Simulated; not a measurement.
An input:

```yaml
crystal:
  lattice:
    - [2.1456002536, 1.238762884, 3.6587425366]
    - [-2.1456002536, 1.238762884, 3.6587425366]
    - [0.0, -2.477525768, 3.6587425366]
  atoms:
    - { symbol: Sb, position: [0.2359371474, 0.2359371474, 0.2359371474] }
    - { symbol: Sb, position: [0.7640628526, 0.7640628526, 0.7640628526] }
hamiltonian:
  xc: lda
  pseudopotentials:
    kind: paw
    paw:
      Sb: "pseudopotentials/Sb.paw"
basis:
  ecutwfc: 420
  fft_grid_basis: typed
kpoints:
  mp_grid: { grid: [9, 9, 9], shift: [0, 0, 0] }
magnetization:
  spin_polarized: false
scf:
  occupations: { method: fermi_dirac, width: 0.1 }
  lower_state_search: "off"
output:
  stress: true
```

Terminal output

```
Warning: the record states the generating functional pbe (its physics header spells it `PBE`), which answers neither for hamiltonian.xc's functional nor for the lda family's — results may be inconsistent (PPs are generated against a specific XC)
Engine: dft, x86_64-unknown-linux-gnu
Pseudopotentials: kind: paw
Pseudopotential: Sb, paw, valence charge 15, recommended cutoff 420 eV (normal) 
Functional definition: SPW92
  exchange = slater_x
  correlation = pw_c
Crystal: 2 atoms, lattice volume = 58.347 Å³
Basis set: ecut = 420 eV, 1153 PW (Γ)
Bands: 19, of which v1, the nominal top of the filled ones, is band 15 counted from 1 (14 counted from 0)
Symmetry: 12 space group operations
Space group: R-3m (ITA 166), of the structure as read, at distance tolerance 3.9e-5 Å
k-points: 85 of 729
Non-local potential: Sb, projectors of the file, l = 0: 2, l = 1: 2, l = 2: 2, l = 3: 2
PAW form: soft (Blöchl's): semilocal exchange-correlation on the pseudo side does not see the compensation charge
PAW frozen core: Sb, regenerated for the run's functional, and the local potential with it (the file was generated under x = pbe(κ = 0.804, μ = 0.2195149727645171), c = pbe(β = 0.06672455060314922))
PAW one-centre angular grid: Sb, 590 points (default); XC on 64 Gauss nodes
Initial density: superposition of atomic densities (neutral atoms: chi_scale 0, normalization atom), corrected by the library's trained network
Initial wavefunctions: pseudopotential atomic-orbital guess
Functional: x = slater, c = lda
SCF iter   1: F=—  HF=-12671.655989 eV  |F-HF|=—  |Δ(HF+E_count)|=         —  Δρ=6.49e-3  dr2=1.00e-2  ethr=1.77e-3  ⟨swp⟩=6.0  Hψ=8296  notcnv=0
SCF iter   2: F=—  HF=-12671.651328 eV  |F-HF|=—  |Δ(HF+E_count)|=   4.66e-3  Δρ=3.65e-3  dr2=3.28e-3  ethr=3.35e-5  ⟨swp⟩=1.8  Hψ=2564  notcnv=0
SCF iter   3: F=—  HF=-12671.650115 eV  |F-HF|=—  |Δ(HF+E_count)|=   1.21e-3  Δρ=5.17e-4  dr2=1.93e-4  ethr=1.09e-5  ⟨swp⟩=2.0  Hψ=2465  notcnv=0
SCF iter   4: F=—  HF=-12671.650048 eV  |F-HF|=—  |Δ(HF+E_count)|=   6.73e-5  Δρ=3.21e-4  dr2=3.30e-5  ethr=6.43e-7  ⟨swp⟩=2.0  Hψ=2893  notcnv=0
SCF iter   5: F=—  HF=-12671.650027 eV  |F-HF|=—  |Δ(HF+E_count)|=   2.11e-5  Δρ=9.50e-5  dr2=4.93e-6  ethr=1.10e-7  ⟨swp⟩=2.0  Hψ=2647  notcnv=0
SCF iter   6: F=—  HF=-12671.650025 eV  |F-HF|=—  |Δ(HF+E_count)|=   1.58e-6  Δρ=1.80e-5  dr2=3.66e-7  ethr=1.64e-8  ⟨swp⟩=2.8  Hψ=2946  notcnv=0
SCF iter   7: F=-12671.650025 eV  HF=-12671.650025 eV  |F-HF|=2.83e-8  |Δ(HF+E_count)|=   3.56e-9  Δρ=9.18e-6  dr2=3.84e-8  ethr=3.33e-10  ⟨swp⟩=5.0  Hψ=5990  notcnv=0
SCF 1 converged in 7 iterations: F = -12671.650025 eV  dr2 = 3.84e-8
SCF converged after 7 iterations
Free energy (F): -12671.650025 eV
Harris-Foulkes:  -12671.650025 eV  (|F-HF|=2.83e-8)
Internal energy: -12671.638134 eV  (E = F + TS)
E sigma→0 (E₀):  -12671.644080 eV
Entropy (-TS):   -0.011891 eV (-5.945 meV/atom)
Fermi energy:    10.198843 eV
--- Per-component energies (eV) ---
  E_band       = -331.980245
  E_kinetic    = 417.605445
  E_local      = -3141.787180  (includes V_loc(G=0)·N_el)
  E_nonlocal   = 732.713504
  E_hartree    = 1422.629733
  E_xc         = -276.436627
  E_vxc        = -195.547890  (∫ρ·V_xc dr)
  E_paw        = -8853.031305  (= ΣΔE_a)
  E_vpaw       = -990.233720  (= ΣTr[D̂ρ^β])
  E_aug_tail   = -0.000004  (compensation charges beyond the density's cutoff)
  E_ewald      = -2974.449348
  E_core_change = 1.117647  (= ΣΔE_core)
  E_smearing   = -0.011891  (= −TS)
  E_closure    = -0.000000  (closes the sum)
  Σ components = -12671.650025   (vs F -12671.650025, Δ=0.00e0)
--- Stress (GPa, compression-positive) ---
        0.001658      -0.000000       0.000000
        0.000000       0.001658       0.000000
        0.000000      -0.000000      -0.002794
  P = ⅓ Tr σ = 0.0002 GPa (0.002 kbar)
```

Command:

```sh
dft run input.yaml --threads 2 --pin off --max-ram 5120MiB --backend cpu --events-out ev --progress --plain --runs-dir out
```

On 2 threads of Intel(R) Xeon(R) Platinum 8259CL CPU @ 2.50GHz (Skylake/Cascade Lake) (shared host) this took about 3.4 s of wall time and 6.3 s of CPU time, with 0.42 GiB at the peak.
